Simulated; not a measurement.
Structure: WSi2N4 as a MoSi2N4-type monolayer, at its r2SCAN minimum. In-plane lattice: a = 2.896 Å, b = 2.896 Å, γ = 120.0°; thickness between the outer nuclei 6.96 Å. W is surrounded by 6 N at 2.09 Å and 6 W at 2.90 Å; N is surrounded by 1 Si at 1.74 Å and 3 W at 2.09 Å; Si is surrounded by 4 N at 1.74 Å; N is surrounded by 3 Si at 1.74 Å.

```
W N Si
1.0
     2.89579    0.00000    0.00000
    -1.44789    2.50783    0.00000
     0.00000    0.00000   37.76079
W N Si
1 4 2
Direct
  0.00000 0.00000 0.34427
  0.33333 0.66667 0.37741
  0.33333 0.66667 0.31114
  0.66667 0.33333 0.43641
  0.66667 0.33333 0.25214
  0.33333 0.66667 0.42336
  0.33333 0.66667 0.26519
```
Two periodic directions, a and b.

The questions ask for values computed with a plane-wave code on this geometry. Note: simulated data, non-magnetic, for a generated structure that need not be the stable one.

Task: Is there a gap with PBE, and of what kind?

Result: The PBE gap is indirect, 2.12 eV (Γ to K), below the direct gap of 2.42 eV at K.

Task: How does the gap change from PBE to PBE+SOC (12×12×1)?

Result: The PBE+SOC gap is indirect, 2.11 eV (Γ to K), below the direct gap of 2.20 eV at K. The gap differs by -0.01 eV from PBE's.

Task: What does HSE06 give for the gap (6×6×1 mesh)?

Result: The HSE06 gap is indirect, 2.70 eV (Γ to K), below the direct gap of 3.00 eV at K. The gap differs by +0.58 eV from PBE's.

Task: Order these levels by the gap that they give, smallest first.
A. HSE06
B. r2SCAN
C. PBE0
D. PBE

Result: D (2.12 eV), B (2.22 eV), A (2.70 eV), C (3.38 eV).

Task: Roughly how does the cost of the PBE+SOC run (12×12×1) compare with r2SCAN's (12×12×1)?

Result: About 3 times as much (2.2 core-minutes against 40 core-seconds, on 4 threads of Arm Neoverse V2, on a shared host).

Only the levels marked +SOC include spin-orbit coupling.

The meshes of the hybrids are coarse, so their gaps aren't converged to the digits shown.
